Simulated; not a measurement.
## Strain and the gap of KCl (zincblende)

KCl (zincblende), relaxed with r2SCAN. It is cubic, F-43m (No. 216); a = 7.015 Å in the conventional setting, 43.14 Å³ an atom. K is surrounded by 4 Cl at 3.04 Å; Cl is surrounded by 4 K at 3.04 Å.

The axes x, y and z are those of this cell:
```xyz
2
Lattice="0.0000 3.5073 3.5073 3.5073 0.0000 3.5073 3.5073 3.5073 0.0000" Properties=species:S:1:pos:R:3 pbc="T T T"
K     0.0000    0.0000    0.0000
Cl    1.7536    1.7536    1.7536
```

Unstrained: r2SCAN gives an indirect gap of 5.351 eV, from X to Γ; the least direct gap is 5.390 eV at Γ. With HSE06 the valence top lies at U and the conduction bottom at Γ, 6.022 eV higher; the smallest vertical gap, at Γ, is 6.059 eV. Meshes: r2SCAN 6×6×6, HSE06 4×4×4. Strains are changes of length per length, and xy shears are angles. After each strain the atoms were relaxed again with r2SCAN within the symmetry that the strain leaves, so tilts or polar shifts that break it weren't tested; points keep the names that they have in the unstrained zone. Simulation only: spin-unpolarised, and no claim that this is the phase found in nature.

Changes of the least gap in eV (an overlap counts as a negative gap):
```json
{"strain": "uniaxial +1.5 % along z", "volume change (%)": "+1.5", "space group": "I-4m2", "r2SCAN": "-0.033", "HSE06": "-0.040", "energy rise, r2SCAN (meV/atom)": "0.4"}
{"strain": "xy shear, engineering strain (angle) -1.64 %", "volume change (%)": "0.0", "space group": "Imm2", "r2SCAN": "-0.012", "HSE06": "–", "energy rise, r2SCAN (meV/atom)": "0.1"}
{"strain": "epitaxial -0.54 % in the xy plane, free normal strain +1.06 %", "volume change (%)": "0.0", "space group": "I-4m2", "r2SCAN": "-0.008", "HSE06": "-0.008", "energy rise, r2SCAN (meV/atom)": "0.0"}
```

Uniaxial +1.5 % along z, other directions held. HSE06: the gap goes from 6.022 to 5.982 eV (-0.040 eV). Stress change with r2SCAN, compression positive: xx -0.17, yy -0.17, zz -0.19 GPa.

Xy shear, engineering strain (angle) -1.64 %. r2SCAN: the gap goes from 5.351 to 5.339 eV (-0.012 eV). Stress change with r2SCAN, compression positive: xx 0.00, yy 0.00, zz 0.00, xy +0.05 GPa.

Epitaxial -0.54 % in the xy plane, free normal strain +1.06 %. HSE06: the gap goes from 6.022 to 6.014 eV (-0.008 eV). Stress change with r2SCAN, compression positive: xx 0.00, yy 0.00, zz -0.01 GPa.

The meshes of the hybrids are coarse, so their gaps aren't converged to the digits shown.

Timing: 11 timed runs behind this (inputs of 2 atoms) took 3.2 to 40 s of wall time each (median 5.8 s), on 2 to 4 threads of Arm Neoverse V1 (where recorded). Of these: r2SCAN single point (4 runs), 3.9 to 5.5 s each on 2 to 4 threads; r2SCAN relaxation, 14 s on 2 threads; HSE06 single point (3 runs), 24 to 40 s each on 2 to 4 threads. Launch command of the longest: `dft run input.yaml --threads 2 --pin off --max-ram 2211MiB --backend cpu --events-out ev --progress --plain --runs-dir out`. This isn't a like-for-like benchmark. Some hosts were shared, and the program was a development build.
